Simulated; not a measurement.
Formation energy of ZrP in the WC-type structure

The computed numbers are results of PBEsol, scalar-relativistic (no spin polarisation) in a plane-wave PAW code at 420 eV, Γ-centred 10×10×10 mesh, 0.05 eV Gaussian smearing. The datasets are the program's generated set soft_2.

The start was a prototype's sites filled with these elements. The Crystallography Open Database lists the compound in space group Fm-3m (rock salt), so this is a trial structure.

The structure is hexagonal, space group P-6m2 (No. 187). Conventional cell: a = 3.541 Å, b = 3.541 Å, c = 3.387 Å, α = 90.00°, β = 90.00°, γ = 120.00°. Around Zr (site symmetry -6m2) lie 6 P at 2.65 Å. P (site symmetry -6m2) has 6 Zr at 2.65 Å as nearest neighbours. (Shells end 15 % past the nearest neighbour.)

The elements were computed in their standard states with the same datasets, cutoff and functional. Total energies depend on the potentials used, so only differences within one code and one set of settings carry meaning.

Energy of the relaxed cell (2 atoms, smearing extrapolated to zero): -4871.201 eV. Elements, in eV/atom: Zr -4128.636, P -740.037.

Problem. What is the formation energy?

Solution. [-4871.201 − (1 × -4128.636 + 1 × -740.037)] / 2 = -1.26 eV/atom, or -122 kJ per mole of atoms.

The value is for 0 K, without zero-point energy. A negative value shows stability against the elements alone, not against other compounds or structures.

The calculation's cell holds 17 valence electrons, an odd number. Without magnetic order each band takes two, so one stays part-filled and the crystal must be a metal. (Only strong correlation, outside this picture, could make a Mott insulator of it.) A formal count (Zr⁴⁺, P³⁻) leaves 1 electron a formula unit beyond the anions' closed shells. It goes into the bands above the anion p states, which fits the metal found.

Spin polarisation wasn't tried.

The PBEsol single point behind this (2 atoms in its input) took 9.6 s (wall time) on 4 threads (processor not recorded). Launch command: `dft run input.yaml --threads 4 --pin off --max-ram 4096MiB --backend cpu --events-out ev --progress --plain --runs-dir out`. The program was a development build.
